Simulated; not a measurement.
Set up this calculation, as the native input.

```yaml
Task: band structure
Functional: BLYP
Potentials_or_basis: built-in PAW
Cutoff: "420 eV (not typed: the program's choice for these potentials)"
k_mesh: 10 × 10 × 5
Occupations: fermi-dirac, width 0.05 eV
Spin: no spin polarisation
Path: "[[\"G\", \"M\", \"K\", \"G\", \"A\", \"L\", \"H\", \"A\"], [\"L\", \"M\"], [\"K\", \"H\"]]"
Points_for_each_segment_of_the_path: 14
```

Crystal: ZrAs.

```
CELL_PARAMETERS angstrom
2.94855 0.00000 0.00000
-1.47428 2.55352 0.00000
0.00000 0.00000 5.81008
ATOMIC_POSITIONS crystal
Zr 0.00000 0.00000 0.38863
As 0.00000 0.00000 0.98608
```

The cell was built by a generator and needn't be a form met in nature.

One way to write it, as run:

input.yaml

```yaml
crystal:
  lattice:
    - [2.9485508, 0.0, 0.0]
    - [-1.4742754, 2.5535199, 0.0]
    - [0.0, 0.0, 5.81008227]
  atoms:
    - { symbol: Zr, position: [0.0, 0.0, 0.38862889] }
    - { symbol: As, position: [0.0, 0.0, 0.98608461] }
hamiltonian:
  xc: blyp
  pseudopotentials: { kind: paw }
kpoints:
  mp_grid: { grid: [10, 10, 5] }
  band_path:
    path:
      - [[0.0, 0.0, 0.0], [0.5, 0.0, 0.0], [0.3333333333, 0.3333333333, 0.0], [0.0, 0.0, 0.0], [0.0, 0.0, 0.5], [0.5, 0.0, 0.5], [0.3333333333, 0.3333333333, 0.5], [0.0, 0.0, 0.5]]
      - [[0.5, 0.0, 0.5], [0.5, 0.0, 0.0]]
      - [[0.3333333333, 0.3333333333, 0.0], [0.3333333333, 0.3333333333, 0.5]]
    npoints: 14
scf:
  occupations: { method: fermi_dirac, width: 0.05 }
  n_extra_bands: 6
output:
  forces: true
  stress: true
  eigenvalues: true
  fatbands: false
```

Potentials or basis: built-in PAW.

Launch:

```console
$ dft run input.yaml --threads 2 --pin off --max-ram 5632MiB --backend cpu --events-out ev --progress --plain --runs-dir out
```

It gave:

The pressure is 21.4 GPa and the largest force is 5.092 eV/Å. The band gap on the k mesh is none (metal or under the smearing width).

Caveat: so large a pressure means that the cell lies far from this level's equilibrium, or that cutoff or potentials fall short; this functional lacks dispersion, which binds the layers, so the pressure and a relaxed spacing across them are unreliable; the PAW data sets come from PBE, with cores solved anew for the run's functional, which leaves a small shift of forces and pressure; forces of over 1 eV/Å show positions far from the minimum, so gaps and moduli don't describe the material at rest.

Wall time 1.2 s on 2 threads of AMD EPYC 9R45 96-Core Processor (Zen 5), with other jobs on the host, peak memory 0.42 GiB.
